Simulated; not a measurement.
## Si started on an Al site in zincblende AlAs, 64 atoms, charge −1

Method: DFT, PBEsol, PAW, plane waves.

Command:

```sh
dft run in.yaml --threads 8 --pin off --max-ram 118750MiB --runs-dir r --events-out ev --progress --plain --backend cuda --devices 0, --max-vram 170GiB
```

The input less its lattice and atoms (starting moments on atoms near the defect: 2 μB in all):

```yaml
crystal:
  symmetry: { detect: false }
kpoints:
  mp_grid: { grid: [1, 1, 1], shift: [0.25, 0.25, 0.25] }
hamiltonian:
  xc: pbesol
total_charge: -1
magnetization:
  spin_polarized: true
scf:
  occupations: { method: fermi_dirac, width: 0.01 }
relax:
  f_tol: 0.03
  max_steps: 80
  escape_saddle: false
  adjacent_minimum: "off"
output:
  forces: true
  eigenvalues: true
  populations: true
  charged_corrections: { epsilon: 10.1 }
```

Start:

```
Al Si As
1.0
    11.34820    0.00000    0.00000
     0.00000   11.34820    0.00000
     0.00000    0.00000   11.34820
Al Si As
31 1 32
Direct
  0.00156 0.99983 0.00189
  0.00012 0.99914 0.49978
  0.00012 0.50070 0.99987
  0.00024 0.50013 0.49919
  0.49936 0.99907 0.00139
  0.50144 0.00158 0.49952
  0.50514 0.50057 0.00089
  0.24951 0.25049 0.99770
  0.24874 0.24790 0.50176
  0.25100 0.74981 0.00097
  0.24969 0.75227 0.49896
  0.75054 0.24970 0.99970
  0.75052 0.25080 0.49905
  0.75111 0.74853 0.00130
  0.74950 0.75006 0.49961
  0.24931 0.99860 0.24700
  0.25038 0.99996 0.74978
  0.25205 0.49559 0.24809
  0.25030 0.50169 0.74712
  0.75133 0.99958 0.25053
  0.75110 0.99878 0.75349
  0.74701 0.50096 0.25104
  0.75095 0.50220 0.74906
  0.00247 0.24988 0.25247
  0.00385 0.25012 0.75093
  0.00127 0.74870 0.25055
  0.00050 0.75006 0.74860
  0.50026 0.25141 0.24862
  0.49819 0.25003 0.74986
  0.50367 0.74942 0.25015
  0.49918 0.74798 0.75076
  0.49754 0.49796 0.49955
  0.12305 0.12816 0.12797
  0.12304 0.12850 0.62681
  0.12553 0.62523 0.12600
  0.12385 0.62708 0.62487
  0.62797 0.12513 0.12634
  0.62580 0.12576 0.62455
  0.62539 0.62601 0.12472
  0.62588 0.62433 0.62691
  0.37207 0.37442 0.12549
  0.37641 0.37427 0.62467
  0.37863 0.87315 0.12685
  0.37394 0.87677 0.62640
  0.87276 0.37485 0.12303
  0.87306 0.37508 0.62662
  0.87597 0.87394 0.12184
  0.87407 0.87585 0.62327
  0.37519 0.12475 0.37147
  0.37188 0.12778 0.87515
  0.37739 0.62257 0.37784
  0.37647 0.62644 0.87649
  0.87488 0.12272 0.37771
  0.87289 0.12733 0.87451
  0.87482 0.62643 0.37608
  0.87530 0.62630 0.87740
  0.12443 0.37418 0.37466
  0.12489 0.37379 0.87414
  0.12600 0.87506 0.37347
  0.12651 0.87610 0.87542
  0.62882 0.37714 0.37442
  0.62505 0.37092 0.87483
  0.62503 0.87013 0.37414
  0.62404 0.87561 0.87475
```

Steps:

| step | energy less the first (eV) | largest force component (eV/Å) |
| --- | --- | --- |
| start | 0.000 | 0.861 |
| 1 | -0.461 | 0.206 |
| 2 | -0.501 | 0.086 |
| 3 | -0.509 | 0.055 |
| 4 | -0.512 | 0.018 |

A structure on the way, about -0.46 eV from the start:

```
Al Si As
1.0
    11.34820    0.00000    0.00000
     0.00000   11.34820    0.00000
     0.00000    0.00000   11.34820
Al Si As
31 1 32
Cartesian
  11.3396 11.3388 0.0024
  11.3134 11.3246 5.6659
  11.3209 5.6665 11.3314
  0.0023 5.6736 5.6701
  5.6718 11.3150 11.3303
  5.6844 0.0178 5.6847
  5.6903 5.6832 0.0061
  2.8561 2.8545 11.3191
  2.8453 2.8439 5.6867
  2.8394 8.5121 11.3443
  2.8473 8.5514 5.6690
  8.5337 2.8376 11.3438
  8.5461 2.8448 5.6786
  8.5206 8.5147 11.3347
  8.4965 8.4945 5.6415
  2.8479 11.3423 2.8473
  2.8534 11.3370 8.5246
  2.8704 5.6581 2.8461
  2.8444 5.6782 8.5329
  8.5158 0.0036 2.8389
  8.5278 11.3311 8.5299
  8.5385 5.6663 2.8452
  8.4925 5.6420 8.4785
  0.0034 2.8419 2.8448
  0.0201 2.8358 8.5144
  0.0026 8.5114 2.8403
  11.3368 8.5096 8.5163
  5.6776 2.8495 2.8562
  5.6703 2.8553 8.5472
  5.6774 8.5448 2.8525
  5.6358 8.4870 8.4958
  5.6135 5.6118 5.6086
  1.4267 1.4274 1.4177
  1.4221 1.4138 7.0935
  1.4282 7.0814 1.4276
  1.4311 7.1045 7.0988
  7.0920 1.4269 1.4200
  7.1020 1.4381 7.1113
  7.1005 7.1070 1.4376
  7.0383 7.0435 7.0474
  4.2679 4.2623 1.4242
  4.2702 4.2773 7.1392
  4.2559 9.9303 1.4214
  4.2614 9.9493 7.0955
  9.9364 4.2547 1.4196
  9.9555 4.2548 7.0989
  9.9259 9.9251 1.4208
  9.9075 9.9009 7.0947
  4.2613 1.4262 4.2694
  4.2669 1.4159 9.9412
  4.2772 7.1355 4.2825
  4.2554 7.0934 9.9449
  9.9329 1.4171 4.2574
  9.9410 1.4176 9.9262
  9.9462 7.0974 4.2530
  9.9014 7.0844 9.9056
  1.4253 4.2583 4.2575
  1.4129 4.2674 9.9284
  1.4163 9.9382 4.2589
  1.4202 9.9334 9.9321
  7.1565 4.2682 4.2675
  7.1014 4.2571 9.9515
  7.0937 9.9401 4.2582
  7.0912 9.9036 9.8986
```

End:

```xyz
64
Lattice="11.3482 0.0000 0.0000 0.0000 11.3482 0.0000 0.0000 0.0000 11.3482" Properties=species:S:1:pos:R:3 pbc="T T T"
Al    0.0159    0.0128    0.0131
Al   11.3085   11.3029    5.6574
Al   11.3072    5.6552   11.3046
Al    0.0329    5.6938    5.6954
Al    5.6594   11.3039   11.3038
Al    5.6965    0.0266    5.6945
Al    5.6968    5.6920    0.0297
Al    2.8633    2.8605    0.0080
Al    2.8543    2.8495    5.7037
Al    2.8317    8.5214    0.0058
Al    2.8516    8.5692    5.6800
Al    8.5230    2.8269    0.0069
Al    8.5730    2.8485    5.6790
Al    8.5165    8.5114   11.3308
Al    8.4569    8.4539    5.6483
Al    2.8650    0.0048    2.8623
Al    2.8297    0.0059    8.5218
Al    2.8502    5.7036    2.8508
Al    2.8534    5.6770    8.5719
Al    8.5251    0.0045    2.8288
Al    8.5158   11.3283    8.5135
Al    8.5720    5.6784    2.8505
Al    8.4592    5.6466    8.4570
Al    0.0075    2.8612    2.8630
Al    0.0065    2.8272    8.5232
Al    0.0072    8.5211    2.8289
Al   11.3327    8.5135    8.5138
Al    5.7056    2.8511    2.8508
Al    5.6815    2.8467    8.5709
Al    5.6809    8.5698    2.8489
Al    5.6520    8.4533    8.4546
Si    5.5060    5.5076    5.5062
As    1.4413    1.4380    1.4407
As    1.4016    1.3994    7.0811
As    1.4014    7.0810    1.3992
As    1.4613    7.1153    7.1188
As    7.0826    1.3986    1.4011
As    7.1200    1.4563    7.1175
As    7.1190    7.1163    1.4586
As    6.9552    6.9478    6.9508
As    4.2781    4.2766    1.4478
As    4.2588    4.2526    7.1907
As    4.2568    9.9379    1.4179
As    4.2705    9.9617    7.1097
As    9.9398    4.2524    1.4189
As    9.9655    4.2674    7.1085
As    9.9361    9.9326    1.4086
As    9.8869    9.8834    7.0848
As    4.2808    1.4460    4.2771
As    4.2550    1.4175    9.9387
As    4.2549    7.1905    4.2526
As    4.2725    7.1073    9.9637
As    9.9413    1.4170    4.2546
As    9.9346    1.4081    9.9340
As    9.9649    7.1067    4.2695
As    9.8884    7.0841    9.8848
As    1.4500    4.2757    4.2784
As    1.4209    4.2521    9.9385
As    1.4213    9.9367    4.2530
As    1.4113    9.9327    9.9339
As    7.1909    4.2550    4.2576
As    7.1109    4.2661    9.9627
As    7.1110    9.9618    4.2679
As    7.0879    9.8821    9.8851
```

The calculation finished and met its thresholds.

Time: 5.4 s of wall time on one NVIDIA GB200 with 8 processor threads, on a host shared with other runs; peak host memory 2.1 GiB.

**Question.** How much energy did the relaxation gain, and which atom moved most?

**Answer.** 0.51 eV in 4 steps, from a start with small random displacements; atom 40 (As) moved 0.26 Å, the median atom 0.05 Å (drift of the whole cell removed).

The moment started at 2 μB and ended at 0.0 μB; no other spin state is shown. The program warned that the state may not be the lowest. The one k point has no symmetry partners, which can distort the end along one axis.
